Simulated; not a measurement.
Level of theory: DFT PBE, scalar-relativistic, plane waves, PAW. All cells share a 420 eV cutoff and Γ-centred k meshes spaced at most about 0.3 Å⁻¹ (about 0.25 or finer for metals, 2π included). No spin polarisation.

Temperature and zero-point effects are left out.

Two relaxed structures of InGaTe3:

A. Space group Pm-3m (No. 221), cubic, a = 5.734 Å. In has 6 Te at 2.87 Å; Ga has 12 Te at 4.05 Å (long contacts); Te is surrounded by 2 In at 2.87 Å, 4 Ga at 4.05 Å and 8 Te at 4.05 Å.

B. Space group Pm-3m (No. 221), cubic, a = 5.470 Å. In is surrounded by 12 Te at 3.87 Å; Ga has 6 Te at 2.74 Å; Te is surrounded by 2 Ga at 2.74 Å, 4 In at 3.87 Å and 8 Te at 3.87 Å.

Task: Which arrangement of the elements on these sites is preferred, and by what margin?

Result: B is lower, by 181 meV/atom. The two share one framework of sites and differ in which element sits where. A has the cubic perovskite type, space group Pm-3m (No. 221), 37.7 Å³/atom and no gap on its mesh; B has the cubic perovskite type, space group Pm-3m (No. 221), 32.7 Å³/atom and no gap. Counting Te atoms around Ga and In (those within 1.25 times the shortest such distance or 1.15 times the sum of covalent radii; the shortest distance is added where it is long for a bond), A has In 6, Ga 12 from 4.1 Å and B has In 12 from 3.9 Å, Ga 6. The denser one is the lower, and pressure would at first widen the difference. Even the lower one lies +0.14 eV/atom against the reference forms of the elements (uncorrected), so neither is stable at this level. Both come from invented guesses. The lowest form computed isn't among them: it has space group R-3m (No. 166), 38.0 Å³/atom and lies 22 meV/atom below the best shown.

Spin–orbit coupling, which can matter for Te, is left out.
